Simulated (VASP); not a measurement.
# MoS2 in VASP: single point with PBEsol+D4

Aim: the single point of MoS2 with PBEsol+D4.

Everything below comes from runs of VASP 6.6.1. Logs are shortened: lines on timing, memory, paths and dates and some standing lists are left out, and cuts for length are marked.

## 1. Starting point

The cell holds a slab with vacuum, 3 atoms: a = 3.181 Å, b = 3.181 Å, c = 25.900 Å, α = 90.00°, β = 90.00°, γ = 120.00°.

The cell was built by a generator and needn't be a form met in nature.

## 2. Single point, PBEsol+D4

Input file INCAR:

```
SYSTEM = MoS2
PREC = Accurate
ENCUT = 520
EDIFF = 1E-6
ISMEAR = 0
SIGMA = 0.04
LREAL = .FALSE.
LASPH = .TRUE.
NELM = 100
ALGO = Normal
ISIF = 2
LWAVE = .FALSE.
LCHARG = .FALSE.
LDIPOL = .TRUE.
IDIPOL = 3
DIPOL = 0.5 0.5 0.347
GGA = PS
IVDW = 13
NBANDS = 20
```

Input file KPOINTS:

```
Automatic mesh
0
G
  12 12 1
  0 0 0
```

Input file POSCAR:

```
MoS2
1.0
    3.1809039431      0.0000000000      0.0000000000
   -1.5904519716      2.7547436217      0.0000000000
    0.0000000000      0.0000000000     25.9000000000
S Mo
2 1
Direct
    0.6666666667      0.3333333333      0.2874310535
    0.6666666667      0.3333333333      0.4064925510
    0.3333333333      0.6666666667      0.3469787243
```

Potentials or basis: VASP PAW PBE potentials, release 64 (S, Mo_sv).

Launch:

```sh
$ cat potpaw_PBE.64/S/POTCAR potpaw_PBE.64/Mo_sv/POTCAR > POTCAR
$ mpirun -np 1 vasp_std > vasp.out
```

OUTCAR:

```text
SYSTEM = MoS2
   PREC = Accurate
   ENCUT = 520
   EDIFF = 1E-6
   ISMEAR = 0
   LREAL = .FALSE.
   LASPH = .TRUE.
   NELM = 100
   ISIF = 2
   GGA = PS
   IVDW = 13

 ion  position               nearest neighbor table
   1  0.667  0.333  0.287-   3 2.40   3 2.40   3 2.40
   2  0.667  0.333  0.406-   3 2.40   3 2.40   3 2.40
   3  0.333  0.667  0.347-   2 2.40   2 2.40   2 2.40   1 2.40   1 2.40   1 2.40

  LATTYP: Found a hexagonal cell.
 ALAT       =     3.1809039431
 C/A-ratio  =     8.1423395561

  Lattice vectors:

 A1 = (   3.1809039431,   0.0000000000,   0.0000000000)
 A2 = (  -1.5904519716,   2.7547436217,   0.0000000000)
 A3 = (   0.0000000000,   0.0000000000,  25.9000000000)

Analysis of symmetry for initial positions (statically):
=====================================================================
 Subroutine PRICEL returns:
 Original cell was already a primitive cell.

 Routine SETGRP: Setting up the symmetry group for a
 hexagonal supercell.

 Subroutine GETGRP returns: Found  6 space group operations
 (whereof  6 operations were pure point group operations)
 out of a pool of 24 trial point group operations.

The static configuration has the point symmetry C_3v.

Analysis of symmetry for dynamics (positions and initial velocities):
=====================================================================
 Subroutine PRICEL returns:
 Original cell was already a primitive cell.

 Routine SETGRP: Setting up the symmetry group for a
 hexagonal supercell.

 Subroutine GETGRP returns: Found  6 space group operations
 (whereof  6 operations were pure point group operations)
 out of a pool of 24 trial point group operations.

The dynamic configuration has the point symmetry C_3v.

 Subroutine INISYM returns: Found  6 space group operations
 (whereof  6 operations are pure point group operations),
 and found     1 'primitive' translations

----------------------------------------------------------------------------------------

                                     Primitive cell

  volume of cell :     226.9507

  direct lattice vectors                    reciprocal lattice vectors
     3.180903943  0.000000000  0.000000000     0.314376045  0.181505094  0.000000000
    -1.590451972  2.754743622  0.000000000     0.000000000  0.363010188  0.000000000
     0.000000000  0.000000000 25.900000000     0.000000000  0.000000000  0.038610039

  length of vectors
     3.180903943  3.180903943 25.900000000     0.363010188  0.363010188  0.038610039

  position of ions in fractional coordinates (direct lattice)
     0.666666667  0.333333333  0.287431054
     0.666666667  0.333333333  0.406492551
     0.333333333  0.666666667  0.346978724

  ion indices of the primitive-cell ions
   primitive index   ion index
                 1           1
                 2           2
                 3           3

----------------------------------------------------------------------------------------

 KPOINTS: Automatic mesh

Automatic generation of k-mesh.
 Grid dimensions read from file:
 generate k-points for:   12   12    1

 Generating k-lattice:

  Cartesian coordinates                     Fractional coordinates (reciprocal lattice)
     0.026198004  0.015125425  0.000000000     0.083333333  0.000000000  0.000000000
     0.000000000  0.030250849  0.000000000     0.000000000  0.083333333  0.000000000
     0.000000000  0.000000000  0.038610039     0.000000000  0.000000000  1.000000000

  Length of vectors
     0.030250849  0.030250849  0.038610039

  Shift w.r.t. Gamma in fractional coordinates (k-lattice)
     0.000000000  0.000000000  0.000000000

 Subroutine IBZKPT returns following result:
 ===========================================

 Found     19 irreducible k-points:

 Following reciprocal coordinates:
            Coordinates               Weight
  0.000000  0.000000  0.000000      1.000000
  0.083333 -0.000000  0.000000      6.000000
  0.166667  0.000000  0.000000      6.000000
  0.250000  0.000000  0.000000      6.000000
  0.333333  0.000000  0.000000      6.000000
  0.416667  0.000000  0.000000      6.000000
[... 11 lines left out ...]
  0.333333  0.250000  0.000000     12.000000
  0.333333  0.333333  0.000000      2.000000
   k-points           NKPTS =     19   k-points in BZ     NKDIM =     19   number of bands    NBANDS=     20
   number of dos      NEDOS =    301   number of ions     NIONS =      3
   total plane-waves  NPLWV = 112896
   dimension x,y,z NGX =    24 NGY =   24 NGZ =  196
   dimension x,y,z NGXF=    48 NGYF=   48 NGZF=  392
   ions per type =               2   1
   NGX,Y,Z   is equivalent  to a cutoff of  12.54, 12.54, 12.58 a.u.
   NGXF,Y,Z  is equivalent  to a cutoff of  25.09, 25.09, 25.16 a.u.
 SYSTEM =  MoS2
   PREC   = accura    normal or accurate (medium, high low for compatibility)
   ISTART =      0    job   : 0-new  1-cont  2-samecut
   ICHARG =      2    charge: 1-file 2-atom 10-const
   ISPIN  =      1    spin polarized calculation?
   LNONCOLLINEAR =      F non collinear calculations
   LSORBIT =      F    spin-orbit coupling
   LASPH  =      T    aspherical Exc in radial PAW
   ENCUT  =  520.0 eV  38.22 Ry    6.18 a.u.   5.91  5.91 48.16*2*pi/ulx,y,z
   NELM   =    100;   NELMIN=  2; NELMDL= -5     # of ELM steps
   EDIFF  = 0.1E-05   stopping-criterion for ELM
   LREAL  =      F    real-space projection
   EDIFFG = 0.1E-04   stopping-criterion for IOM
   NSW    =      0    number of steps for IOM
   IBRION =     -1    ionic relax: 0-MD 1-quasi-New 2-CG
   NFREE  =      0    steps in history (QN), initial steepest desc. (CG)
   ISIF   =      2    stress and relaxation
   ISYM   =      2    0-nonsym 1-usesym 2-fastsym
   POTIM  = 0.5000    time-step for ionic-motion
   TEBEG  =    0.0;   TEEND  =   0.0 temperature during run
   PSTRESS=    0.0 pullay stress
   NELECT =      26.0000    total number of electrons
   NUPDOWN=      -1.0000    fix difference up-down
   EMIN   =  10.00;   EMAX   =-10.00  energy-range for DOS
   EFERMI =   0.00;   METHOD = LEGACY
   ISMEAR =     0;   SIGMA  =   0.04  broadening in eV -4-tet -1-fermi 0-gaus
   EFERMI_NEDOS =   21; number of points for ismear=-14 and -15
   IALGO  =     38    algorithm
   IMIX   =      4    mixing-type and parameters
     AMIX     =   0.40;   BMIX     =  1.00
     AMIX_MAG =   1.60;   BMIX_MAG =  1.00
  volume/ion in A,a.u.               =      75.65       510.51
  Fermi-wavevector in a.u.,A,eV,Ry     =   0.795101  1.502522  8.601400  0.632185
  Thomas-Fermi vector in A             =   1.901363
   LORBIT       =      0    0 simple, 1 ext, 2 COOP (PROOUT), +10 PAW based schemes
   GGA     = PS    functional components
   LHFCALC =     F    Hartree Fock is set to
   AEXX    =    0.0000 exact exchange contribution
   IVDW    =    13    specifies the selected vdW correction
   LEPSILON=     F    determine dielectric tensor
   LRPA    =     F    only Hartree local field effects (RPA)
 non-spin polarized calculation
 Gauss-broadening in eV      SIGMA  =   0.04
  energy-cutoff  :      520.00
  volume of cell :      226.95
 maximum number of plane-waves:      6153
 NGX is ok and might be reduce to    24
   NGX = 11   NGY = 11   NGZ = 97

 dipolmoment           0.000000      0.000000     -0.000010 electrons x Angstroem

 number of electron      26.0000000 magnetization

 dipolmoment           0.000000      0.000000      0.000036 electrons x Angstroem

 Free energy of the ion-electron system (eV)
  ---------------------------------------------------
  ext. energy  EPLUGINS =         0.00000000
  ---------------------------------------------------
  free energy    TOTEN  =       -23.41043287 eV

  energy without entropy =      -23.41043287  energy(sigma->0) =      -23.41043287

 E-fermi :  -2.6503     XC(G=0):  -2.9631

 val. band max:       -2.9009560435   @ k =   0.0000   0.0000   0.0000
 cond. band min:      -1.3513869368   @ k =   0.3333   0.3333   0.0000
 fundamental gap:      1.5495691067
 Fermi energy:        -2.6502696545

 k-point     1 :       0.0000    0.0000    0.0000
  band No.  band energies     occupation
      1     -63.7152      2.00000
      2     -37.8999      2.00000
      3     -37.6878      2.00000
      4     -37.6878      2.00000
      5     -17.1026      2.00000
      6     -15.7103      2.00000
[... 12 lines left out ...]
     19       2.7298      0.00000
     20       3.0863      0.00000

 k-point     2 :       0.0833   -0.0000    0.0000
  band No.  band energies     occupation
      1     -63.7126      2.00000
      2     -37.8947      2.00000
      3     -37.7142      2.00000
      4     -37.6938      2.00000
      5     -16.9981      2.00000
      6     -15.6696      2.00000
[... 12 lines left out ...]
     19       2.8654      0.00000
     20       3.2816      0.00000

 k-point     3 :       0.1667    0.0000    0.0000
  band No.  band energies     occupation
      1     -63.7055      2.00000
      2     -37.8806      2.00000
      3     -37.7858      2.00000
      4     -37.7101      2.00000
      5     -16.7014      2.00000
      6     -15.5542      2.00000
[... 12 lines left out ...]
     19       3.2615      0.00000
     20       3.7068      0.00000

 k-point     4 :       0.2500    0.0000    0.0000
  band No.  band energies     occupation
      1     -63.6959      2.00000
      2     -37.8822      2.00000
      3     -37.8612      2.00000
      4     -37.7323      2.00000
      5     -16.2628      2.00000
      6     -15.3850      2.00000
[... 314 lines left out ...]
 k-point    18 :       0.3333    0.2500    0.0000
  band No.  band energies     occupation
      1     -63.6730      2.00000
      2     -38.0055      2.00000
      3     -37.8872      2.00000
      4     -37.8151      2.00000
      5     -15.0091      2.00000
      6     -14.8735      2.00000
[... 12 lines left out ...]
     19       5.2719      0.00000
     20       6.3737      0.00000

 k-point    19 :       0.3333    0.3333    0.0000
  band No.  band energies     occupation
      1     -63.6717      2.00000
      2     -37.9776      2.00000
      3     -37.9311      2.00000
      4     -37.8125      2.00000
      5     -14.9299      2.00000
      6     -14.8333      2.00000
[... 12 lines left out ...]
     19       4.6944      0.00000
     20       6.6699      0.00000

------------------------ aborting loop because EDIFF is reached ----------------------------------------

 vacuum level on the upper side and lower side of the slab       (xc-potential included)        -0.009        -0.009

  DFT-D4 for vdW energy calculation

  Edisp (eV):   -0.49822

  FORCE on cell =-STRESS in cart. coord.  units (eV):
  Direction    XX          YY          ZZ          XY          YZ          ZX
  --------------------------------------------------------------------------------------
  -------------------------------------------------------------------------------------
  Total      -1.61285    -1.61285     0.00477     0.00000     0.00000     0.00000
  in kB     -11.38602   -11.38602     0.03368     0.00000     0.00000     0.00000
  external pressure =       -7.58 kB  Pullay stress =        0.00 kB

 VOLUME and BASIS-vectors are now :
 -----------------------------------------------------------------------------
  energy-cutoff  :      520.00
  volume of cell :      226.95
      direct lattice vectors                 reciprocal lattice vectors
     3.180903943  0.000000000  0.000000000     0.314376045  0.181505094  0.000000000
    -1.590451972  2.754743622  0.000000000     0.000000000  0.363010188  0.000000000
     0.000000000  0.000000000 25.900000000     0.000000000  0.000000000  0.038610039

 POSITION                                       TOTAL-FORCE (eV/Angst)
 -----------------------------------------------------------------------------------
      1.59045      0.91825      7.44446        -0.000000      0.000000      0.000205
      1.59045      0.91825     10.52816         0.000000      0.000000      0.013365
     -0.00000      1.83650      8.98675        -0.000000     -0.000000     -0.013570
 -----------------------------------------------------------------------------------
    total drift:                                0.000000     -0.000000      0.000002

  FREE ENERGIE OF THE ION-ELECTRON SYSTEM (eV)
  ---------------------------------------------------
  free  energy   TOTEN  =       -23.9086500076 eV

  energy  without entropy=      -23.9086500076  energy(sigma->0) =      -23.90865001

 vacuum level on the upper side and lower side of the slab         2.993         2.992
```

It took 83 s on 1 thread of Intel Xeon Platinum 8559C (Emerald Rapids), shared host; peak memory 0.34 GiB.

What came out:

| Item | Value |
| --- | --- |
| Free energy | -23.9087 eV |
| Largest force | 0.014 eV/Å |
| Band gap on the k mesh | 1.55 eV, indirect (least direct gap 1.66 eV) |
| Dispersion energy per atom | -0.166 eV |

Forces on the atoms (eV/Å):
```
S    0.000  0.000  0.000
S    0.000  0.000  0.013
Mo   0.000  0.000 -0.014
```

Caveat: the PAW data sets were made with another functional, which shifts forces and pressure a little. A hybrid or GW would open this gap; PBEsol tends to underestimate it.
